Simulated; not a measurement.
KH built on the rocksalt prototype, relaxed with r2SCAN: the symmetry is Fm-3m (No. 225, cubic); conventional cell a = 5.658 Å, 22.64 Å³ an atom. K is surrounded by 6 H at 2.83 Å; H is surrounded by 6 K at 2.83 Å. One-shot G0W0@PBE on a 4×4×4 mesh (contour deformation, no spin-orbit coupling), from a PBE gap of 3.437 eV over the mesh points (the G0W0 gap is direct on the mesh); the number N of bands summed and the screening cutoff rise together. (Simulation; spin polarisation is off.)

| N | cutoff (eV) | 1000/N | G0W0 gap (eV) |
| --- | --- | --- | --- |
| 78 | 80 | 12.821 | 5.716 |
| 175 | 140 | 5.714 | 5.811 |

Task: Lay a straight line in 1000/N through these rows.

Result: The slope is -0.0134 eV per unit of 1000/N and the intercept 5.887 eV.

Task: Predict the gap at N = 317 (210 eV).

Result: 5.887 + (-0.0134) × 3.155 = 5.845 eV; the run gives 5.846 eV, +0.001 eV from the line.

Task: With that run's result added, what limit do the last two rows suggest?

Result: Their slope is (5.846 − 5.811)/(3.155 − 5.714) = -0.0137, which meets 1/N = 0 at 5.89 eV, against 5.887 eV from the first line. The two lines nearly agree; the k mesh isn't extrapolated.

Run times: 3 timed runs behind this (inputs of 2 atoms) needed 9.8 s to 1.8 min of wall time each, on 2 threads (processor not recorded). Launch command: `dft run input.yaml --threads 2 --pin off --max-ram 3686MiB --backend cpu --events-out ev --progress --plain --runs-dir out`. The program was a development build.
